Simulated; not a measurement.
Two states of MnSe

```yaml
crystal:
  lattice:
    - [3.02336, 3.02336, 0.00000]
    - [-3.02336, 3.02336, 0.00000]
    - [0.00000, 0.00000, 6.04672]
  atoms:
    - { symbol: Mn, position: [0.00000, 0.00000, 0.00000] }
    - { symbol: Mn, position: [0.50000, 0.50000, 0.50000] }
    - { symbol: Se, position: [0.50000, 0.00000, 0.25000] }
    - { symbol: Se, position: [0.00000, 0.50000, 0.75000] }
```

The numbers come from plane-wave PAW DFT: PBE, with U_eff = 4.94 eV on Mn d (all-electron-ortho-atomic projectors), 420 eV, 6×6×4 Γ-centred k points, fermi-dirac occupations (width 0.0148 eV). Nothing was relaxed.

State A: Mn1 up, Mn2 down (collinear spin). State B: Mn1 up, Mn2 up (collinear spin).

**Question.** Which state is lower, and how do they differ?

**Answer.** State A is lower by 13.8 meV an atom at zero smearing.

```csv
state,free energy (meV/atom),largest moment in a small sphere (μB),net moment (μB/cell),gap on mesh (eV),pressure (GPa),largest force (eV/Å)
A,0.0,4.50,0.00,2.00,-0.5,0.00
B,13.8,4.54,10.00,0.75,0.1,0.00
```

Origin: a known structure type with other elements, at an estimated volume, so it need not be a known compound.

Cost: of two timed runs behind this (inputs of 4 atoms), the shorter took 64 s of wall time and the longer 76 s, on one thread (processor not recorded). The program was a development build.
